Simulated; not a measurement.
Stability checks on a candidate for CoSi8Ni3

The structure comes from a generated guess, relaxed at this level; another structure or a mixture of phases may lie lower.

Theory: DFT PBE, scalar-relativistic, plane waves, PAW. Plane waves to 420 eV, an 8×8×8 mesh through Γ for the 12-atom cell and 0.10 eV Gaussian smearing; no spin polarisation.

```
Co Si Ni
1.0
     5.40964    0.00000    0.00000
     0.00000    5.40964    0.00000
     0.00000    0.00000    5.40964
Co Si Ni
1 8 3
Direct
  0.50000 0.50000 0.50000
  0.74802 0.25198 0.25198
  0.25198 0.25198 0.74802
  0.74802 0.74802 0.74802
  0.25198 0.74802 0.25198
  0.25198 0.74802 0.74802
  0.74802 0.74802 0.25198
  0.25198 0.25198 0.25198
  0.74802 0.25198 0.74802
  0.50000 0.00000 0.00000
  0.00000 0.00000 0.50000
  0.00000 0.50000 0.00000
```

Energies over the elements count from the elements' standard structures at the same level, with no fitted energy shifts.

Task: These tests were run: energy against the elements; random kick, then relaxation without symmetry; phonons at Γ. What do they show?

Result:

```
                                         test                        result
                  energy against the elements                 −0.41 eV/atom
random kick, then relaxation without symmetry                       returns
                                 phonons at Γ  lowest optical mode 155 cm⁻¹
```

It fails none of these tests. Other phases of the system weren't compared here, so this isn't yet thermodynamic stability. Phonons away from Γ weren't computed.

Trial moments died out on the coarse mesh, so the last step has no spin; another magnetic start might hold. The kick test ran on a coarse mesh. The run for the phonons used an 8×8×8 k mesh and Fermi–Dirac smearing of 0.15 eV.

Wall times, where recorded: PBE single point (2 runs, 12 atoms), 2.4 to 9.1 s each; PBE cell relaxation (12 atoms), 18 s; PBE phonon run, 20 min. They ran on 4 threads of Arm Neoverse V1. Launch command: `dft run input.yaml --threads 4 --pin off --max-ram 8192MiB --backend cpu --events-out ev --progress --plain --runs-dir out`. This isn't a like-for-like benchmark. The hosts were shared with other jobs. The program was a development build.
